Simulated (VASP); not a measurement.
Wanted: the native input for a VASP 6.6.1 run.

* Task: relaxation of cell and atoms
* Functional: PBE
* Potentials or basis: VASP PAW PBE potentials, release 64 (Mn_pv, B)
* Cutoff: 520 eV
* k mesh: 12 × 12 × 2
* Occupations: gaussian, width 0.1 eV
* Spin: no spin polarisation
* Further INCAR settings: ALGO = Normal; EDIFF = 1e-06; IBRION = 2; EDIFFG = -0.01; NSW = 70; ISIF = 3

The structure of Mn3B4 lies in POSCAR:

```
Mn3B4
1.0
    2.9674400000      0.0000000000      0.0000000000
   -1.4837200000      2.5698800000      0.0000000000
    0.0000000000      0.0000000000     15.2313100000
Mn B
6 8
Direct
    0.3333330000      0.6666650000      0.2500000000
    0.3333330000      0.6666650000      0.0678120000
    0.3333330000      0.6666650000      0.4321870000
    0.6666670000      0.3333350000      0.5678120000
    0.6666670000      0.3333350000      0.7500000000
    0.6666670000      0.3333350000      0.9321880000
    0.0000000000      0.0000000000      0.3480840000
    0.6666670000      0.3333350000      0.3484040000
    0.0000000000      0.0000000000      0.1519170000
    0.6666670000      0.3333350000      0.1515960000
    0.0000000000      0.0000000000      0.6519160000
    0.3333330000      0.6666650000      0.6515950000
    0.0000000000      0.0000000000      0.8480830000
    0.3333330000      0.6666650000      0.8484040000
```

The cell was built by a generator and needn't be a form met in nature.

The input as run:

INCAR

```
ALGO = Normal
EDIFF = 1E-6
EDIFFG = -0.01
ENCUT = 520
GGA = PE
IBRION = 2
ISIF = 3
ISMEAR = 0
KPAR = 8
LASPH = T
LCHARG = F
LREAL = F
LWAVE = F
NELM = 120
NSW = 70
PREC = Accurate
SIGMA = 0.1
```

KPOINTS

```
k-points
0
Gamma
  12 12 2
```

Potentials or basis: VASP PAW PBE potentials, release 64 (Mn_pv, B).

Run with:

```console
$ cat potpaw_PBE.64/Mn_pv/POTCAR potpaw_PBE.64/B/POTCAR > POTCAR
$ mpirun -np 8 vasp_std > vasp.out
```

Results of the run:

```
Relaxed volume                         : 8.12 Å³/atom
Relaxed cell                           : a = 2.969 Å, b = 2.969 Å, c = 14.882 Å, α = 90.00°, β = 90.00°, γ = 120.00°
Space group after relaxing (to 0.05 Å) : P6_3/mmc (No. 194)
Energy gained by relaxing              : 18.8 meV/atom
Ionic steps                            : 12
Pressure after relaxing                : 0.0 GPa
Largest force after relaxing           : 0.006 eV/Å
Band gap on the k mesh                 : none (metal or under the smearing width)
```

It took 13 min on 8 MPI ranks on Intel(R) Xeon(R) Platinum 8375C CPU @ 2.90GHz (Ice Lake) (shared host), peak memory 0.42 GiB a rank.
